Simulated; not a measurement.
System: Mn$_{2}$Ga$_{2}$S$_{5}$, a cell derived from the structure in space group 164 by a strain and random displacements, 9 atoms in the cell.

```yaml
crystal:
  lattice:
    - [3.70701, -0.08507, 0.06050]
    - [-1.92718, 3.19873, -0.05757]
    - [0.24885, -0.12973, 15.43622]
  atoms:
    - { symbol: Mn, position: [0.30732, 0.63202, 0.10818] }
    - { symbol: Mn, position: [0.66113, 0.31162, 0.29919] }
    - { symbol: Ga, position: [0.29921, 0.64914, 0.53585] }
    - { symbol: Ga, position: [0.62737, 0.31575, 0.87231] }
    - { symbol: S, position: [0.96194, 0.96450, 0.20349] }
    - { symbol: S, position: [0.28147, 0.62995, 0.38393] }
    - { symbol: S, position: [0.65011, 0.31147, 0.02209] }
    - { symbol: S, position: [0.29014, 0.62404, 0.81046] }
    - { symbol: S, position: [0.65194, 0.31453, 0.59752] }
```
Lattice in Å, positions in fractions of it.

These are results of PBE, plane waves, PAW datasets (generated soft set 1) (development build), not measurements.

Cutoff 420 eV; k-mesh 4×4×1 Γ-centred; Fermi–Dirac smearing of 0.15 eV; starting moments Mn1 5, Mn2 5 μB.

As given, the pressure is 0.84 GPa.

```tsv
atom	Fx (eV/Å)	Fy (eV/Å)	Fz (eV/Å)	moment (μB)
Mn1	-0.001	0.083	-0.135	3.93
Mn2	-0.651	-0.252	-0.033	3.84
Ga3	0.855	-0.060	-1.207	0.01
Ga4	-0.172	-0.374	0.886	0.01
S5	0.187	0.056	-0.015	0.07
S6	0.582	0.261	0.555	0.06
S7	-0.124	-0.109	-0.207	0.06
S8	0.333	0.351	-0.365	0.02
S9	-1.009	0.043	0.520	0.02
```
Site moments are counted near each atom and needn't add up to the net moment.

Q: The cell is scaled to 98 % of its volume at fixed fractional coordinates. What happens?

A: The pressure rises by 1.292 GPa to 2.136 GPa, a clamped-ion bulk modulus of about 64 GPa at this volume, and the free energy changes by +3.7 meV/atom.

```json
{"atom": "Mn1", "Fx (eV/Å)": "-0.015", "Fy (eV/Å)": "0.091", "Fz (eV/Å)": "-0.077", "moment (μB)": "3.87"}
{"atom": "Mn2", "Fx (eV/Å)": "-0.707", "Fy (eV/Å)": "-0.273", "Fz (eV/Å)": "-0.104", "moment (μB)": "3.78"}
{"atom": "Ga3", "Fx (eV/Å)": "0.938", "Fy (eV/Å)": "-0.069", "Fz (eV/Å)": "-1.272", "moment (μB)": "0.01"}
{"atom": "Ga4", "Fx (eV/Å)": "-0.212", "Fy (eV/Å)": "-0.389", "Fz (eV/Å)": "0.928", "moment (μB)": "0.01"}
{"atom": "S5", "Fx (eV/Å)": "0.215", "Fy (eV/Å)": "0.062", "Fz (eV/Å)": "-0.012", "moment (μB)": "0.07"}
{"atom": "S6", "Fx (eV/Å)": "0.624", "Fy (eV/Å)": "0.278", "Fz (eV/Å)": "0.559", "moment (μB)": "0.06"}
{"atom": "S7", "Fx (eV/Å)": "-0.121", "Fy (eV/Å)": "-0.121", "Fz (eV/Å)": "-0.187", "moment (μB)": "0.06"}
{"atom": "S8", "Fx (eV/Å)": "0.370", "Fy (eV/Å)": "0.367", "Fz (eV/Å)": "-0.529", "moment (μB)": "0.02"}
{"atom": "S9", "Fx (eV/Å)": "-1.091", "Fy (eV/Å)": "0.054", "Fz (eV/Å)": "0.694", "moment (μB)": "0.02"}
```
Site moments are counted near each atom and needn't add up to the net moment.

The stress includes the program's correction for the finite plane-wave basis.

The k-mesh is coarse, so these values belong to this mesh and can lie far from the converged ones. One magnetic order was tried; another may lie lower.
